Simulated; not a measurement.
The cell is a 5-atom cell of SrGeO3 built on the cubic perovskite structure (relaxed group Pm-3m); cell and atoms were relaxed with r2SCAN. Space group Pm-3m (No. 221), cubic; a = 3.803 Å in the conventional setting, 11.00 Å³ an atom. Sr has 12 O at 2.69 Å; Ge has 6 O at 1.90 Å; O has 2 Ge at 1.90 Å and 4 Sr at 2.69 Å.

```cif
data_structure
_symmetry_space_group_name_H-M 'P 1'
_symmetry_Int_Tables_number 1
_cell_length_a 3.8028
_cell_length_b 3.8028
_cell_length_c 3.8028
_cell_angle_alpha 90.000
_cell_angle_beta 90.000
_cell_angle_gamma 90.000
_cell_volume 54.99
loop_
_atom_site_label
_atom_site_type_symbol
_atom_site_fract_x
_atom_site_fract_y
_atom_site_fract_z
_atom_site_occupancy
Sr1 Sr 0.00000 0.00000 0.00000 1
Ge1 Ge 0.50000 0.50000 0.50000 1
O1 O 0.50000 0.00000 0.50000 1
O2 O 0.50000 0.50000 0.00000 1
O3 O 0.00000 0.50000 0.50000 1
```

4 runs of a PAW code on this cell differ in the functional (and in the settings that go with it). Levels are in eV from each run's valence top; v1 is the last filled band, c1 the first empty one.

Run A, mean stress -1.0 GPa (compression positive):
```
point     v4     v3     v2     v1    c1     c2
    Γ  -1.42  -0.72  -0.72  -0.72  2.01   7.41
    X  -1.84  -1.84  -1.40  -1.40  6.86   9.63
    M  -1.97  -1.97  -1.41  -0.09  9.86  10.39
    R  -1.39   0.00   0.00   0.00  7.97   7.97
```

Run B, mean stress -1.1 GPa (compression positive):
```
point     v4     v3     v2     v1     c1     c2
    Γ  -1.42  -0.72  -0.72  -0.72   2.73   8.16
    X  -1.85  -1.85  -1.41  -1.41   7.63  10.40
    M  -1.98  -1.98  -1.41  -0.10  10.65  11.17
    R  -1.38   0.00   0.00   0.00   8.74   8.74
```

Run C, mean stress +7.0 GPa (compression positive):
```
point     v4     v3     v2     v1    c1    c2
    Γ  -1.30  -0.76  -0.76  -0.76  0.30  5.66
    X  -1.70  -1.70  -1.38  -1.38  4.87  7.76
    M  -1.85  -1.85  -1.64  -0.09  7.52  8.43
    R  -1.61   0.00   0.00   0.00  6.14  6.14
```

Run D, mean stress 0.0 GPa (compression positive):
```
point     v4     v3     v2     v1    c1    c2
    Γ  -1.34  -0.76  -0.76  -0.76  0.95  6.29
    X  -1.74  -1.74  -1.39  -1.39  5.59  8.40
    M  -1.88  -1.88  -1.62  -0.09  8.41  9.18
    R  -1.60   0.00   0.00   0.00  6.93  6.93
```

**Question.** Match the runs to PBE, r2SCAN, HSE06, PBE0.

**Answer.** A is HSE06, B is PBE0, C is PBE, D is r2SCAN. In order of the gap: PBE 0.30, r2SCAN 0.95, HSE06 2.01, PBE0 2.73 eV. The stress vanishes for r2SCAN, which relaxed the cell.

No spin polarisation and no zero-point or thermal motion.

Spin-orbit coupling is left out.

The stress of a hybrid is loosely converged in these runs.

The meshes of the hybrids are coarse, so their gaps aren't converged to the digits shown.

Wall time of the runs with 5 atoms in the input: PBE band structure, 2.4 s on 2 threads; r2SCAN single point, 3 s on 2 threads; PBE relaxation, 7.9 s on 2 threads; r2SCAN relaxation, 10 s on 2 threads; HSE06 single point, 20 s on one NVIDIA H100 GPU, with 2 threads; PBE0 single point, 23 s on one NVIDIA H100 GPU, with 2 threads. They ran on 2 threads of AMD EPYC 7R13 (Zen 3), plus one NVIDIA H100 GPU for 2 of the runs. Each time covers all that its run computed. The hosts were shared, so the times are rough. The program was a development build.
